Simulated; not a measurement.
input.yaml

```yaml
crystal:
  lattice:
    - [0.0, 2.8078980587, 2.8078980587]
    - [2.8078980587, 0.0, 2.8078980587]
    - [2.8078980587, 2.8078980587, 0.0]
  atoms:
    - { symbol: Re, position: [0.125, 0.125, 0.125] }
    - { symbol: Re, position: [0.875, 0.875, 0.875] }
hamiltonian:
  xc: r2scan
  pseudopotentials:
    kind: paw
    paw:
      Re: "pseudopotentials/Re.paw"
basis:
  ecutwfc: 500
  fft_grid_basis: typed
kpoints:
  mp_grid: { grid: [16, 16, 16], shift: [0, 0, 0] }
magnetization:
  spin_polarized: false
scf:
  occupations: { method: fermi_dirac, width: 0.1 }
output:
  write_density: true
  write_potential: true
  elf: true
  volumetric_format: npy
```

Output

```
Engine: dft, x86_64-unknown-linux-gnu
Pseudopotentials: kind: paw
Pseudopotential: Re, paw, valence charge 15, recommended cutoff 500 eV (meta_gga) 
Functional definition: r2SCAN
  parameter k0 = 0.174
  parameter k1 = 0.065
  parameter a1 = 4.9479
  exchange = r2scan_x(k0 = k0, k1 = k1, a1 = a1)
  correlation = r2scan_c
Crystal: 2 atoms, lattice volume = 44.277 Å³
Basis set: ecut = 500 eV, 1139 PW (Γ), exchange–correlation on 120×120×120 points (64 copies of the dense FFT grid, shifted against one another)
Bands: 19, of which v1, the nominal top of the filled ones, is band 15 counted from 1 (14 counted from 0)
Symmetry: 48 space group operations
Space group: Fd-3m (ITA 227), of the structure as read, at distance tolerance 3.5e-5 Å
k-points: 145 of 4096
Non-local potential: Re, projectors of the file, l = 0: 3, l = 1: 2, l = 2: 2, l = 3: 1
PAW form: soft (Blöchl's): semilocal exchange-correlation on the pseudo side does not see the compensation charge
PAW frozen core: Re, regenerated for the run's functional (the file was generated under x = pbe(κ = 0.804, μ = 0.2195149727645171), c = pbe(β = 0.06672455060314922))
PAW one-centre angular grid: Re, 590 points (default); XC on 160 Gauss nodes
Initial density: superposition of atomic densities (neutral atoms: chi_scale 0, normalization atom), corrected by the library's trained network
Initial wavefunctions: pseudopotential atomic-orbital guess
Functional: x = r2scan, c = r2scan; τ floored in thin density (d = 2e-4 eV/Å³)
SCF iter   1: F=—  HF=-21758.370027 eV  |F-HF|=—  |Δ(HF+E_count)|=         —  Δρ=7.89e-3  dr2=2.29e-2  dr2_τ=1.50e-1  ethr=1.77e-3  ⟨swp⟩=5.1  Hψ=12152  notcnv=0
SCF iter   2: F=—  HF=-21758.402888 eV  |F-HF|=—  |Δ(HF+E_count)|=   3.29e-2  Δρ=4.85e-3  dr2=7.04e-3  dr2_τ=3.49e-4  ethr=7.62e-5  ⟨swp⟩=2.7  Hψ=5475  notcnv=0
SCF iter   3: F=—  HF=-21758.402812 eV  |F-HF|=—  |Δ(HF+E_count)|=   7.53e-5  Δρ=6.60e-4  dr2=9.05e-5  dr2_τ=4.43e-5  ethr=2.35e-5  ⟨swp⟩=2.0  Hψ=3780  notcnv=0
SCF iter   4: F=—  HF=-21758.402892 eV  |F-HF|=—  |Δ(HF+E_count)|=   7.95e-5  Δρ=1.87e-4  dr2=9.14e-6  dr2_τ=2.42e-6  ethr=3.02e-7  ⟨swp⟩=2.7  Hψ=4901  notcnv=0
SCF iter   5: F=—  HF=-21758.402903 eV  |F-HF|=—  |Δ(HF+E_count)|=   1.15e-5  Δρ=3.64e-5  dr2=3.68e-7  dr2_τ=3.39e-8  ethr=3.05e-8  ⟨swp⟩=2.0  Hψ=3734  notcnv=0
SCF iter   6: F=-21758.402904 eV  HF=-21758.402904 eV  |F-HF|=2.84e-8  |Δ(HF+E_count)|=   8.13e-7  Δρ=8.47e-6  dr2=2.19e-8  dr2_τ=4.84e-9  ethr=3.33e-10  ⟨swp⟩=4.1  Hψ=8853  notcnv=0
SCF 1 converged in 6 iterations: F = -21758.402904 eV  dr2 = 2.19e-8
SCF converged after 6 iterations
Free energy (F): -21758.402904 eV
Harris-Foulkes:  -21758.402904 eV  (|F-HF|=2.84e-8)
Internal energy: -21758.361717 eV  (E = F + TS)
E sigma→0 (E₀):  -21758.382310 eV
Entropy (-TS):   -0.041188 eV (-20.594 meV/atom)
Fermi energy:    14.145656 eV
--- Per-component energies (eV) ---
  E_band       = -447.701511
  E_kinetic    = 1078.881459
  E_local      = -2664.201584  (includes V_loc(G=0)·N_el)
  E_nonlocal   = 106.904038
  E_hartree    = 978.637930
  E_xc         = -769.016803
  E_vxc        = -674.341167  (∫ρ·V_xc dr)
  E_paw        = -17380.820529  (= ΣΔE_a)
  E_vpaw       = -287.510267  (= ΣTr[D̂ρ^β])
  E_aug_tail   = -0.000072  (compensation charges beyond the density's cutoff)
  E_vtau       = 35.286760  (kinetic-family band-sum trace: ∫τ·v_τ [+ j·A + Jᵃ·Aᵃ] dr)
  E_ewald      = -3107.804416
  E_core_change = -0.941741  (= ΣΔE_core)
  E_smearing   = -0.041188  (= −TS)
  E_closure    = -0.000000  (closes the sum)
  Σ components = -21758.402904   (vs F -21758.402904, Δ=0.00e0)
--- Band table (eV; the first three rows and the last of 145) ---
  k-point 0: bands = ["-67.2402", "-66.8509", "-28.9259", "-28.9259", "-28.9259", "-27.8738", "-27.8738", "-27.8738", "7.0140", "10.9773", "10.9773", "11.7163", "11.7163", "11.7163", "14.8908", "14.8908", "14.8908", "18.5958", "18.5958"]
  k-point 1: bands = ["-67.2375", "-66.8538", "-28.9307", "-28.9307", "-28.9250", "-27.8751", "-27.8686", "-27.8686", "7.0901", "10.9251", "10.9251", "11.7056", "11.8024", "11.8024", "14.7809", "14.8763", "14.8763", "18.5849", "18.5849"]
  k-point 2: bands = ["-67.2294", "-66.8621", "-28.9440", "-28.9440", "-28.9223", "-27.8789", "-27.8544", "-27.8544", "7.3137", "10.8314", "10.8314", "11.6768", "11.9833", "11.9833", "14.4830", "14.8506", "14.8506", "18.5491", "18.5491"]
  k-point 144: bands = ["-67.0472", "-67.0472", "-29.1554", "-29.1554", "-28.4062", "-28.4062", "-27.6325", "-27.6325", "10.0748", "10.0748", "11.4292", "11.4292", "13.2486", "13.2486", "13.3027", "13.3027", "18.3022", "18.3022", "18.5870"]
```

Launched by

```sh
dft run input.yaml --threads 1 --pin off --max-ram 3584MiB --backend cpu --events-out ev --progress --plain --runs-dir out
```

On 1 thread of Intel(R) Xeon(R) Platinum 8259CL CPU @ 2.50GHz (Skylake/Cascade Lake) (shared host) this took about 16 s of wall time and 16 s of CPU time.
